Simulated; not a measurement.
Theory: DFT PBE, scalar-relativistic, plane waves, PAW. All cells share a 420 eV cutoff and Γ-centred k meshes spaced about 0.3 Å⁻¹ or finer (0.25 for metals, 2π included). No spin polarisation.

Structures of BeSe2, relaxed with PBE:

A.

```
Be Se
1.0
     5.93969    0.00000    0.00000
     0.00000    5.93969    0.00000
     0.00000    0.00000    5.93969
Be Se
4 8
Direct
  0.50000 0.00000 0.50000
  0.00000 0.00000 0.00000
  0.50000 0.50000 0.00000
  0.00000 0.50000 0.50000
  0.61639 0.88361 0.11639
  0.38361 0.11639 0.88361
  0.61639 0.61639 0.61639
  0.38361 0.38361 0.38361
  0.88361 0.11639 0.61639
  0.11639 0.88361 0.38361
  0.11639 0.61639 0.88361
  0.88361 0.38361 0.11639
```

B.

```
Be Se
1.0
    -2.07657    4.55897    3.12987
     2.07657   -4.55897    3.12987
     2.07657    4.55897   -3.12987
Be Se
2 4
Direct
  0.25000 0.25000 0.00000
  0.75000 0.75000 0.00000
  0.10939 0.31923 0.42862
  0.60939 0.18077 0.79016
  0.39061 0.81923 0.20984
  0.89061 0.68077 0.57138
```

C.

```
Be Se
1.0
     3.69403    0.00000    0.00000
     0.00000    3.69403    0.00000
     0.00000    0.00000   11.47212
Be Se
2 4
Direct
  0.50000 0.50000 0.00000
  0.00000 0.00000 0.00000
  0.50000 0.00000 0.88383
  0.00000 0.50000 0.11617
  0.50000 0.50000 0.50000
  0.00000 0.00000 0.50000
```

With PBE the energies per atom relative to A are: B −98 meV, C −128 meV.

Question: What do the differences become with r2SCAN (500 eV) at these PBE geometries?

Answer: The order changes from C < B < A to B < C < A.

```tsv
cell	group	coarse PBE screen (meV/atom, to 10)	PBE, fine mesh (meV/atom)	r2SCAN at the PBE cell (meV/atom)	r2SCAN pressure (GPa)	gap PBE (eV)	gap r2SCAN (eV)
A	Pa-3	0	0	0	-0.7	0.75	0.98
B	Ibam	-100	-98	-103	-0.7	0.69	0.94
C	P4/nmm	-130	-128	-91	-0.8	0.00	0.00
```

Energies count from A, gaps are read on the mesh, and pressure is positive in compression.

No dispersion correction is applied, so the spacing and binding between layers, chains or molecules are poorly described (Ibam, P4/nmm), and this can change margins and order among such cells. Kohn–Sham gaps at this level usually fall short of measured ones. C has imaginary phonons (to 230i cm⁻¹), so it is a saddle point at this level. With atoms moved at random, B came back. A had no clear such test and can be a saddle point.

Wall time of the runs, where recorded: r2SCAN single point (3 runs, 6 to 12 atoms), 30 to 48 s each on one thread; PBE cell relaxation (3 runs, 6 to 12 atoms), 34 s to 2.1 min each on one thread; PBE phonon run, 6.7 min on 3 threads. They ran on AMD EPYC 7R43 (Zen 3). Launch command of the longest: `dft run input.yaml --threads 3 --pin off --max-ram 7680MiB --backend cpu --events-out ev --progress --plain --runs-dir out`. The times give a sense of scale, and aren't a controlled comparison. The hosts were shared with other jobs. The program was a development build.
